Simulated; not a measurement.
Computed with DFT PBE, scalar-relativistic, plane waves, PAW. All cells share a 420 eV cutoff and Γ-centred k meshes spaced at most about 0.3 Å⁻¹ (about 0.25 or finer for metals, 2π included). No spin polarisation.

Temperature and zero-point effects are left out.

Two relaxed structures of Si₂C:

1. Space group P2_1 (No. 4), monoclinic, a = 3.052 Å, b = 5.021 Å, c = 4.969 Å, β = 101.6°. Si on its first site is surrounded by 1 C at 1.94 Å and 1 Si at 2.44 Å; Si on its second site is surrounded by 3 C at 1.89–1.90 Å and 1 Si at 2.44 Å; around C lie 4 Si at 1.89–1.94 Å.

2. Space group Immm (No. 71), orthorhombic, a = 3.848 Å, b = 5.766 Å, c = 8.998 Å. Si is surrounded by 1 C at 1.90 Å and 3 Si at 2.35–2.38 Å; C has 1 C at 1.38 Å and 2 Si at 1.90 Å.

Question: Which is lower in energy, and by how much?

Answer: Cell 2 is lower, by 45 meV/atom. Cell 1 has space group P2_1 (No. 4), 12.4 Å³/atom and no gap on its mesh; cell 2 has space group Immm (No. 71), 16.6 Å³/atom and a gap of 0.06 eV. Counting C atoms around Si (those within 1.25 times the shortest such distance or 1.15 times the sum of covalent radii, 1.27 where that leaves under three; a slash parts the counts of unlike sites), cell 1 has Si 1/3 and cell 2 has Si 1. Cell 1 holds Si–Si pairs (shortest 2.44 Å); cell 2 holds Si–Si nets (shortest 2.35 Å) and C–C pairs (shortest 1.38 Å). The lower one is the more open, so pressure narrows the difference. Even the lower one lies +0.30 eV/atom against the reference forms of the elements (uncorrected), so neither is stable at this level. Origin: cell 1, invented, then shaken at random and relaxed again; cell 2, invented. The lowest form computed isn't among them: it has space group P-6m2 (No. 187), 13.0 Å³/atom and lies 55 meV/atom below the best shown.

Cells relaxed within their symmetry can be saddle points. Some structure types and database cells were kept out of the candidates from the start, so a known form may be missing.
